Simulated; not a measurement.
EuFe2As2: what a change of hamiltonian.pseudopotentials, basis.ecutwfc does

Computed with a plane-wave PAW code (scalar-relativistic, PAW set soft_2): PBEsol, collinear spin, 420 eV cutoff, k-mesh 4×4×2 shifted by half a step. These are the settings of the reference run.

Cell:

```
cell
1.0
     3.9307   -3.9307    0.0000
     3.9307    3.9307    0.0000
     0.0000    0.0000   10.3624
Eu Fe As
4 8 8
Direct
  0.0000 0.0000 0.0000
  0.5000 0.0000 0.5000
  0.5000 0.5000 0.0000
  0.0000 0.5000 0.5000
  0.7500 0.2500 0.2500
  0.2500 0.2500 0.7500
  0.2500 0.7500 0.2500
  0.7500 0.7500 0.7500
  0.2500 0.2500 0.2500
  0.7500 0.2500 0.7500
  0.7500 0.7500 0.2500
  0.2500 0.7500 0.7500
  0.0000 0.0000 0.3620
  0.5000 0.0000 0.8620
  0.5000 0.5000 0.3620
  0.0000 0.5000 0.8620
  0.0000 0.0000 0.6380
  0.5000 0.0000 0.1380
  0.5000 0.5000 0.6380
  0.0000 0.5000 0.1380
```

The reference run of this cell is solved again as a single point with these keys changed:

| key | reference run | changed run |
| --- | --- | --- |
| hamiltonian.pseudopotentials | not typed | {kind: paw, source: jth} |
| basis.ecutwfc | 420 | not typed |

Does this change matter?

It is refused before the calculation starts. Message: Error: inconsistent input (hamiltonian.pseudopotentials.source, hamiltonian.xc, hamiltonian.pseudopotentials.xc_functional): this build's library has no table of `source: jth` for `kind: paw` and the PBEsol files: it has one for `kind: paw` and the PBE files, or for `kind: paw` and the LDA files. Leave `source` out
